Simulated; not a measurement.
## Is this AlIn5As6 structure a true minimum?

The cell was found from a structure generator's guess, not taken from experiment.

The calculation used DFT PBE, scalar-relativistic, plane waves, PAW. Plane waves to 420 eV, a k mesh through Γ of 12×12×2 on the computed 12-atom cell and Gaussian smearing (0.10 eV); no spin polarisation.

The cell below (12 atoms, space group P3m1 (No. 156)) is relaxed within its symmetry.

```
Al In As
1.0
     4.31863    0.00000    0.00000
    -2.15931    3.74004    0.00000
     0.00000    0.00000   21.18477
Al In As
1 5 6
Direct
  0.00000 0.00000 0.50019
  0.00000 0.00000 0.00006
  0.33333 0.66667 0.83024
  0.66667 0.33333 0.66065
  0.33333 0.66667 0.33982
  0.66667 0.33333 0.16988
  0.33333 0.66667 0.95641
  0.66667 0.33333 0.78668
  0.00000 0.00000 0.61708
  0.33333 0.66667 0.46678
  0.66667 0.33333 0.29599
  0.00000 0.00000 0.12623
```

For the test it was strained at random (σ = 1.5 % a component), the atoms were moved at random (σ = 0.05 Å), and all was relaxed again on a coarse 6×6×1 mesh (in the run’s order of axes) with 0.20 eV smearing, with no symmetry imposed.

Q: Is the structure stable against such a distortion?

A: It returns, within 1 meV/atom of the unmoved cell on that mesh and with the same symmetry when read at 0.1 Å. So it is stable against the distortions that fit this cell and that this random move excites. Modes that don't fit the cell aren't tested.

Wall time of the runs with 12 atoms in the input, where recorded: PBE single point, 3 s; PBE cell relaxation (2 runs), 43 to 53 s each. They ran on 4 threads of Intel Xeon 6975P-C (Granite Rapids). Launch command: `dft run input.yaml --threads 4 --pin off --max-ram 8192MiB --backend cpu --events-out ev --progress --plain --runs-dir out`. Each time covers all that its run computed. The hosts were shared, so the times are rough. The program was a development build.
